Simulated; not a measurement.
## Na2AlSi3HO9: Na-23 nuclear quadrupole resonance

Cell: an entry of the Crystallography Open Database (COD), ions relaxed with PBE at fixed cell.

Space group P-1 (No. 2); a = 7.1814, b = 7.2474, c = 8.6432 Å, α = 80.23°, β = 79.23°, γ = 64.33°.

| site | Wyckoff | site symmetry | x | y | z |
| --- | --- | --- | --- | --- | --- |
| Na1 | 2i | 1 | 0.3901 | 0.7851 | 0.9459 |
| Na3 | 2i | 1 | 0.2359 | 0.5835 | 0.5579 |
| Al | 2i | 1 | 0.0447 | 0.1952 | 0.1455 |
| Si7 | 2i | 1 | 0.1911 | 0.0573 | 0.6348 |
| Si9 | 2i | 1 | 0.4190 | 0.9063 | 0.3045 |
| Si11 | 2i | 1 | 0.1102 | 0.5966 | 0.1867 |
| H | 2i | 1 | 0.4167 | 0.5659 | 0.2531 |
| O15 | 2i | 1 | 0.1330 | 0.8667 | 0.7089 |
| O17 | 2i | 1 | 0.4727 | 0.6678 | 0.3527 |
| O19 | 2i | 1 | 0.9909 | 0.2829 | 0.6488 |
| O21 | 2i | 1 | 0.3012 | 0.0035 | 0.1459 |
| O23 | 2i | 1 | 0.0194 | 0.4264 | 0.2003 |
| O25 | 2i | 1 | 0.3694 | 0.0471 | 0.7342 |
| O27 | 2i | 1 | 0.0487 | 0.7674 | 0.0353 |
| O29 | 2i | 1 | 0.3649 | 0.4949 | 0.1824 |
| O31 | 2i | 1 | 0.2709 | 0.0512 | 0.4470 |

One atom of each set is listed.

Computed with an electronic-structure code: DFT, r2SCAN, plane waves and PAW, scalar-relativistic, 500 eV cutoff, Γ-centred 3×3×3 k-points, Fermi–Dirac smearing 0.02 eV.

Na-23: I = 3/2, Q = 104.0 mb (year-2017 value). Static lattice, zero field.

Sites with a gradient: Na1 (2 atoms; 6 O at 2.32–2.83 Å; also 1 O at 3.12 Å); Na3 (2 atoms; 5 O at 2.26–2.52 Å).

**Question.** The simulated spectrum has lines at 1.60, 1.90 MHz. Sort them into the sets that belong together, and say which site each set most likely comes from.

**Answer.** For I = 3/2 there is one line, ν = (|C_Q|/2)(1 + η²/3)^½. Na1: 1.90 MHz (|C_Q| = 3.34 MHz, η = 0.93). Na3: 1.60 MHz (|C_Q| = 2.98 MHz, η = 0.67).

The sites follow from the calculation. Like point charges on the first shell alone (each adding as 1/d³) would put Na3 above Na1: the covalent part of each bond and the atoms beyond the first shell count as well.

The largest force is 0.5 eV/Å, so the atoms aren't at the calculated equilibrium and relaxing them would move these values.

Hardware: 1 thread of Arm Neoverse V1 (aarch64; 8 cores open to the job, memory cap 3.0 GiB, no GPU), a shared host with a load of 0.3 a core. Wall time 2.5 min, CPU time 2.5 min, peak memory 1.7 GiB.
